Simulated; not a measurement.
Relaxed sheet of InAsCl2 (a trial structure of the chair type), cell area A = 17.122 Å²:

```xyz
4
Lattice="4.4464 0.0000 0.0000 -2.2232 3.8507 0.0000 0.0000 0.0000 34.8400" Properties=species:S:1:pos:R:3 pbc="T T F"
In    0.0000    2.5671   16.4088
As    2.2232    1.2836   15.6328
Cl    0.0000    2.5671   18.7524
Cl    2.2232    1.2836   13.4360
```

The calculation used DFT PBE+D3(BJ), scalar-relativistic, plane waves, PAW. Cutoff 420 eV; k points 9×9×1 on the computed 4-atom cell (Γ-centred); Gaussian smearing, width 0.02 eV; no spin polarisation. No periodic images along c.

Under biaxial strain, atoms relaxed, stress positive in compression; ΔE is the free energy at this smearing, of which the stress is the derivative:

```
strain (%)  σxx (N/m)  σyy (N/m)  ΔE (meV/cell) thickness (Å)
        -2      0.834      0.834          17.29          5.355
        +2     -0.682     -0.682          15.05          5.281
```

(1) Which in-plane elastic constants follow from the stresses?

(2) Do the energies agree?

(3) The unstrained thickness between the outer atoms is 5.316 Å. How does it respond?

## Answers

(1) With εxx = εyy = ε the tension along x is (C11 + C12)ε. The central difference gives C11 + C12 = (0.834 − (-0.682))/0.04 = 37.9 N/m and C22 + C12 = 37.9 N/m. The layer modulus for a change of area, (C11 + C22 + 2C12)/4, is 18.9 N/m.

(2) The second difference [ΔE(−ε) + ΔE(+ε)]/(A·ε²) = (17.29 + 15.05) meV/(17.122 Å² × 0.0004) × 16.02 N/m per eV/Å² = 75.6 N/m should equal C11 + C22 + 2C12 = 75.8 N/m; they differ by 0.2 %, so the two routes agree. The stress in compression and in tension differ in size because of the third-order constants.

(3) d ln t/dε = (5.281 − 5.355)/(5.316 × 0.04) = -0.35: the sheet thins as it is stretched, as its bonds turn towards the plane.

Wall time of the runs with 4 atoms in the input, where recorded: PBE+D3(BJ) cell relaxation, 39 s; PBE+D3(BJ) relaxation (5 runs), 86 s to 2 min each. They ran on one thread (processor not recorded). The times give a sense of scale, and aren't a controlled comparison. The program was a development build.
